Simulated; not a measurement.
## Sn5As: competing structures

Method: DFT PBE, scalar-relativistic, plane waves, PAW. Settings: cutoff 420 eV, Γ-centred meshes spaced at most about 0.3 Å⁻¹, and about 0.25 Å⁻¹ or finer for metals (2π included), Gaussian smearing. No spin polarisation.

The zero of energy is the elements' standard structures at the same level; no fitted shifts are applied. The references include grey tin.

Temperature and zero-point effects are left out. Only the structures computed here compete, so a lower one can exist. The k mesh leaves some 4 meV/atom of noise in the energy of each metallic cell. The reference form of As is held partly by dispersion forces, which this level lacks.

Invented guesses were relaxed alike, and ends that match in structure were merged. ΔE counts from the first row. Coordination counts Sn atoms around As (those within 1.25 times the shortest such distance or 1.15 times the sum of covalent radii; a plus sign parts nearer from farther groups; the shortest distance is added where it is long for a bond).

```csv
#,reached from,type and space group,atoms,Å³/atom,coordination,ΔE (meV/atom),gap on mesh (eV)
1,a cell proposed by chemical analogy,P3m1 (No. 156),6,35.4,As 4,0,0.00
2,a cell proposed by chemical analogy,P-3m1 (No. 164),6,28.0,As 6,14,0.00
3,a cell proposed by chemical analogy,I-4m2 (No. 119),6,27.1,As 6+4,23,0.00
4,a cell proposed by chemical analogy,P-3m1 (No. 164),12,28.1,As 3,47,0.00
5,Hf5Pb type (P4/mmm),P4/mmm (No. 123),6,26.4,As 8+2 from 3.1 Å,59,0.00
6,Mg5Pd type (P-62m),P-62m (No. 189),6,26.2,As 12 from 3.3 Å,90,0.00
```

The lowest: Space group P3m1 (No. 156), trigonal, a = 4.732 Å, c = 10.940 Å. Around Sn on its first site lie 4 Sn at 2.88–2.91 Å; around Sn on its second site lie 3 As at 2.80 Å and 1 Sn at 2.91 Å; Sn on its third site has 1 As at 2.70 Å and 3 Sn at 2.88 Å; Sn on its fourth site is surrounded by 4 Sn at 2.88–2.89 Å; As is surrounded by 4 Sn at 2.70–2.80 Å; 1 more site not described. Its energy over the elements is +0.03 eV/atom. The formation energy is too near zero to say whether this cell lies below the elements. An observed structure of this formula, if there is one, may be missing.

```yaml
crystal:
  lattice:
    - [4.73157, 0.00000, 0.00000]
    - [-2.36578, 4.09766, 0.00000]
    - [0.00000, 0.00000, 10.94022]
  atoms:
    - { symbol: Sn, position: [0.66667, 0.33333, 0.67068] }
    - { symbol: Sn, position: [0.66667, 0.33333, 0.93632] }
    - { symbol: Sn, position: [0.00000, 0.00000, 0.24041] }
    - { symbol: Sn, position: [0.33333, 0.66667, 0.32237] }
    - { symbol: Sn, position: [0.33333, 0.66667, 0.58644] }
    - { symbol: As, position: [0.00000, 0.00000, 0.99378] }
```

The second: Space group P-3m1 (No. 164), trigonal, a = 4.152 Å, c = 11.244 Å. Around Sn on a site of symmetry 3m lie 3 As at 2.91 Å and 3 Sn at 3.17 Å; Sn on a second site of symmetry 3m is surrounded by 6 Sn at 3.06–3.17 Å; Sn on a site of symmetry -3m has 6 Sn at 3.06 Å; As has 6 Sn at 2.91 Å. Counting Sn atoms around As, the first has As 4 and the second has As 6. Cells relaxed within their symmetry can be saddle points.

```
CELL_PARAMETERS angstrom
4.15168 0.00000 0.00000
-2.07584 3.59546 0.00000
0.00000 0.00000 11.24354
ATOMIC_POSITIONS crystal
Sn 0.33333 0.66667 0.14682
Sn 0.66667 0.33333 0.33110
Sn 0.00000 0.00000 0.50000
Sn 0.66667 0.33333 0.85318
Sn 0.33333 0.66667 0.66890
As 0.00000 0.00000 0.00000
```

Some structure types and database cells were kept out of the candidates from the start, so a known form may be missing.
